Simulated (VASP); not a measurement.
Crystal: ZnSnN2.

```xyz
8
Lattice="3.4091 0.0000 0.0000 0.0000 5.8916 0.0000 0.0000 0.0000 5.5414" Properties=species:S:1:pos:R:3 pbc="T T T"
Zn    0.0000    0.9894    2.7630
Zn    0.0000    4.9022    5.5338
Sn    1.7045    1.9360    5.5410
Sn    1.7045    3.9555    2.7703
N     0.0000    0.9492    4.8388
N     1.7045    1.9664    2.0970
N     1.7045    3.9252    4.8677
N     0.0000    4.9424    2.0681
```

The cell was built by a generator and needn't be a form met in nature.

Base run:

| Item | Value |
| --- | --- |
| Program | VASP 6.6.1 |
| Functional | PBEsol |
| Potentials or basis | VASP PAW PBE potentials, release 64 (Zn, Sn_d, N) |
| Cutoff | 520 eV |
| k mesh | 10 × 6 × 6 |
| Occupations | gaussian, width 0.1 eV |
| Spin | no spin polarisation |

Its results: pressure -5.2 GPa.

The run is repeated on the same cell with these changes: functional from PBEsol to PBE. What comes out?

Pressure 0.0 GPa.

PBE binds less tightly than PBEsol, so the same cell stands under more pressure.

Caveats: the PAW data sets were made with another functional, which shifts forces and pressure a little (some runs).

Not every run made on this cell is shown here.

Wall time of the runs with 8 atoms in the input: PBEsol single point, 69 s; PBE band structure, 2 min. They ran on 4 MPI ranks of Intel Xeon 6975P-C (Granite Rapids). Launch command: `mpirun -np 4 vasp_std > vasp.out`. The times give a sense of scale, and aren't a controlled comparison. The hosts were shared, so the times are rough.
